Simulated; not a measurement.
All numbers below come from DFT PBE, scalar-relativistic, plane waves, PAW. All cells share a 420 eV cutoff and Γ-centred k meshes spaced at most about 0.3 Å⁻¹ (about 0.25 or finer for metals, 2π included). No spin polarisation in the final relaxations.

Temperature and zero-point effects are left out.

Two relaxed structures of Ru2F:

1.

```
Ru F
1.0
     4.91073    0.00000    0.00000
     0.00000    2.67867    0.00000
    -1.64746    0.00000    6.17091
Ru F
4 2
Direct
  0.79975 0.75000 0.90160
  0.21916 0.25000 0.45877
  0.20025 0.25000 0.09840
  0.78084 0.75000 0.54123
  0.39697 0.25000 0.82388
  0.60303 0.75000 0.17612
```

2.

```
Ru F
1.0
     0.00000    2.73999    2.73999
     2.73999    0.00000    2.73999
     2.73999    2.73999    0.00000
Ru F
2 1
Direct
  0.75000 0.75000 0.75000
  0.25000 0.25000 0.25000
  0.00000 0.00000 0.00000
```

Question: Which form is favoured at zero pressure, and by what margin per atom?

Answer: Cell 1 is lower, by 1.19 eV/atom. Cell 1 has space group P2_1/m (No. 11), 13.5 Å³/atom and no gap on its mesh; cell 2 has the anti-fluorite type, space group Fm-3m (No. 225), 13.7 Å³/atom and no gap. Counting F atoms around Ru (those within 1.25 times the shortest such distance or 1.15 times the sum of covalent radii; a slash parts the counts of unlike sites), cell 1 has Ru 1/3 and cell 2 has Ru 4. In cell 1, Ru on its first site has 3 F at 2.21–2.33 Å, 1 Ru at 2.28 Å, 2 Ru at 2.44 Å and 2 Ru at 2.68 Å; Ru on its second site has 1 F at 2.27 Å, 1 Ru at 2.28 Å, 4 Ru at 2.68–2.70 Å and 2 Ru at 2.99 Å; F has 4 Ru at 2.21–2.33 Å and 4 F at 2.59–2.68 Å. In cell 2, around Ru lie 4 F at 2.37 Å and 6 Ru at 2.74 Å; F is surrounded by 8 Ru at 2.37 Å. Both come from invented guesses.

In Fm-3m an odd number of electrons in the primitive cell allows no gap without spin; a larger cell or a magnetic state could open one. Cells relaxed within their symmetry can be saddle points.

Time and hardware: of two of the runs behind this (PBE cell relaxation; inputs of 3 to 6 atoms), the shorter needed 16 s of wall time and the longer 2.7 min, on one thread of Intel Xeon Platinum 8488C (Sapphire Rapids). Launch command: `dft run input.yaml --threads 1 --pin off --max-ram 2560MiB --backend cpu --events-out ev --progress --plain --runs-dir out`. The hosts were shared, and the program was a development build.
